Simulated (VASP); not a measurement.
HgS: single point with HSE06

HgS:

```xyz
2
Lattice="3.4367 0.0000 0.0000 0.0000 3.4367 0.0000 0.0000 0.0000 3.4367" Properties=species:S:1:pos:R:3 pbc="T T T"
Hg    0.0000    0.0000    0.0000
S     1.7183    1.7183    1.7183
```

The cell was built by a generator and needn't be a form met in nature.

| Item | Value |
| --- | --- |
| Program | VASP 6.6.1 |
| Task | single point |
| Functional | HSE06 |
| Potentials or basis | VASP PAW PBE potentials, release 64 (Hg, S) |
| Cutoff | 520 eV |
| k mesh | 4 × 4 × 4 |
| Occupations | fermi-dirac, width 0.02 eV |
| Spin | no spin polarisation |

- Pressure: -1.1 GPa
- Band gap on the k mesh: none (metal or under the smearing width)

Levels at points of the mesh, in eV from the Fermi level:
```
           k point  band 7  band 8  band 9  band 10  band 11  band 12
(0.00, 0.00, 0.00)   -1.88   -1.47   -1.47    -1.47     8.28     8.28
(0.50, 0.00, 0.00)   -5.92    0.16    0.16     4.05     4.20     8.20
(0.50, 0.50, 0.00)   -4.75   -4.75   -1.59    -0.19     8.69     8.69
(0.50, 0.50, 0.50)   -1.55   -1.55   -1.55     1.65     2.57     2.57
```

Wall time 6.6 min on 1 thread of Intel(R) Xeon(R) Platinum 8259CL CPU @ 2.50GHz (Skylake/Cascade Lake) (shared host), peak memory 0.26 GiB.

Caveat: the k mesh is coarse (spacing up to 0.46 Å⁻¹), so the values aren't converged, least of all with exact exchange; the PAW data sets were made with another functional, which shifts forces and pressure a little. Spin-orbit coupling is left out, which matters for the levels of Hg.
